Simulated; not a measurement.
Computed with an electronic-structure code, DFT PBE, scalar-relativistic, plane waves, PAW, and for the lanthanide a 4f-in-core norm-conserving potential. Cutoff 690 eV, Γ-centred meshes of about 0.25 Å⁻¹ or finer for metals and 0.3 Å⁻¹ for insulators (2π included), Gaussian smearing. No spin polarisation.

Temperature and zero-point effects are left out.

Two forms of SmHf₂H were relaxed alike.

1.

Space group Amm2 (No. 38). a = 3.191 Å, b = 3.162 Å, c = 15.835 Å, α = 90.00°, β = 90.00°, γ = 90.00°
```tsv
atom	site	symmetry	x	y	z
Sm	2a	mm2	0.0000	0.5000	0.4384
Hf	2a	mm2	0.0000	0.5000	0.1386
Hf	2b	mm2	0.5000	0.0000	0.2777
H	2b	mm2	0.5000	0.0000	0.1454
```

2.

Space group R-3m:H (No. 166). a = 6.319 Å, b = 6.319 Å, c = 14.311 Å, α = 90.00°, β = 90.00°, γ = 120.00°
| atom | site | symmetry | x | y | z |
| --- | --- | --- | --- | --- | --- |
| Sm | 6c | 3m | 0.3333 | 0.6667 | 0.5493 |
| Hf | 9e | .2/m | 0.1667 | 0.3333 | 0.3333 |
| Hf | 3b | -3m | 0.3333 | 0.6667 | 0.1667 |
| H | 6c | 3m | 0.3333 | 0.6667 | 0.3959 |

Question: Which form is favoured at zero pressure, and by what margin per atom?

Answer: They are level within the accuracy (2 meV/atom apart, with cell 2 the lower in these runs). Cell 1 has space group Amm2 (No. 38), 20.0 Å³/atom and no gap on its mesh; cell 2 has space group R-3m (No. 166), 20.6 Å³/atom and no gap. Counting Hf or Sm atoms around H (for each partner element, those within 1.25 times its shortest distance or 1.15 times the sum of covalent radii, where it is the nearest in units of that sum or under 1.3), cell 1 has H 5 and cell 2 has H 4. In cell 1, around Sm lie 4 Sm at 3.16–3.19 Å, 6 Hf at 3.39–3.54 Å and 2 H at 3.65 Å; around Hf on its first site lie 4 H at 2.25 Å, 8 Hf at 3.15–3.19 Å and 2 Sm at 3.54 Å; H has 1 Hf at 2.10 Å, 4 Hf at 2.25 Å, 4 H at 3.16–3.19 Å and 2 Sm at 3.65 Å; 1 more site not described. In cell 2, around Sm lie 1 H at 2.20 Å, 1 Sm at 3.36 Å, 12 Hf at 3.58–3.72 Å, 3 H at 3.73 Å and 3 Sm at 3.91 Å; Hf on a site of symmetry 2/m has 2 H at 2.03 Å, 6 Hf at 3.00–3.16 Å and 6 Sm at 3.58–3.59 Å; H is surrounded by 3 Hf at 2.03 Å, 1 Sm at 2.20 Å and 1 Hf at 3.28 Å; 1 more site not described. Both come from trial cells of a structure search.

The k mesh leaves some 4 meV/atom of noise in the energy of each metallic cell. Spin–orbit coupling, which can matter for Hf, is left out. With hydrogen, zero-point motion can shift such differences by 10 meV/atom or more. Cells relaxed within their symmetry can be saddle points.

The lanthanide is trivalent by construction, without f bands, f moments or other valences.

Cost: of two of the runs behind this (PBE cell relaxation; inputs of 4 to 8 atoms), the shorter needed 5.5 min of wall time and the longer 6.9 min, on 1 to 4 threads of Arm Neoverse V2. Launch command of the longer: `dft run input.yaml --threads 1 --pin off --max-ram 2816MiB --backend cpu --events-out ev --progress --plain --runs-dir out`. The hosts were shared, so the times are rough. The program was a development build.
